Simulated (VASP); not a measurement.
Input of a VASP 6.6.1 run:

The input INCAR:

```
PREC = Normal
ENCUT = 520
EDIFF = 1E-4
ISMEAR = 0
SIGMA = 0.15
LREAL = False
LASPH = True
NELM = 60
ALGO = Fast
ISIF = 3
LWAVE = False
LCHARG = False
GGA = PE
IBRION = 2
NSW = 24
EDIFFG = -0.08
```

The input KPOINTS:

```
Automatic mesh
0
Gamma
  3 3 3
```

Contents of POSCAR:

```
In2GaAs3
1.0
   -2.9856794800      2.9856794800      4.0000285300
    2.9856794800     -2.9856794800      4.0000285300
    2.9856794800      2.9856794800     -4.0000285300
In Ga As
2 1 3
Direct
    0.7500000000      0.2500000000      0.5000000000
    0.2500000000      0.7500000000      0.5000000000
    0.5000000000      0.5000000000      0.0000000000
    0.5000000000      0.0000000000      0.5000000000
    0.0000000000      0.5000000000      0.5000000000
    0.0000000000      0.0000000000      0.0000000000
```

Potentials or basis: VASP PAW PBE potentials, release 64 (In_d, Ga_d, As).

Command:

```bash
$ cat potpaw_PBE.64/In_d/POTCAR potpaw_PBE.64/Ga_d/POTCAR potpaw_PBE.64/As/POTCAR > POTCAR
$ mpirun -np 1 vasp_std > vasp.out
```

Task: Estimate the space group after relaxing (to 0.05 Å).

Result: I4/mmm (No. 139).

Task: What does it give for the relaxed cell?

Result: a = 6.972 Å, b = 6.972 Å, c = 6.972 Å, α = 136.31°, β = 136.31°, γ = 63.50°.

Task: What does it give for the band gap on the k mesh?

Result: None (metal or under the smearing width).

Final structure:
```yaml
crystal:
  lattice:
    - [-2.59428, 2.59428, 5.92862]
    - [2.59428, -2.59428, 5.92862]
    - [2.59428, 2.59428, -5.92862]
  atoms:
    - { symbol: In, position: [0.75000, 0.25000, 0.50000] }
    - { symbol: In, position: [0.25000, 0.75000, 0.50000] }
    - { symbol: Ga, position: [0.50000, 0.50000, 0.00000] }
    - { symbol: As, position: [0.50000, 0.00000, 0.50000] }
    - { symbol: As, position: [0.00000, 0.50000, 0.50000] }
    - { symbol: As, position: [0.00000, 0.00000, 0.00000] }
```

Caveat: the k mesh is coarse (spacing up to 0.50 Å⁻¹), so the values aren't converged.

Time and hardware: the PBE cell relaxation behind this (6 atoms in its input) took 3.4 min of wall time on one MPI rank of AMD EPYC 9R45 (Zen 5). The host was shared with other jobs.
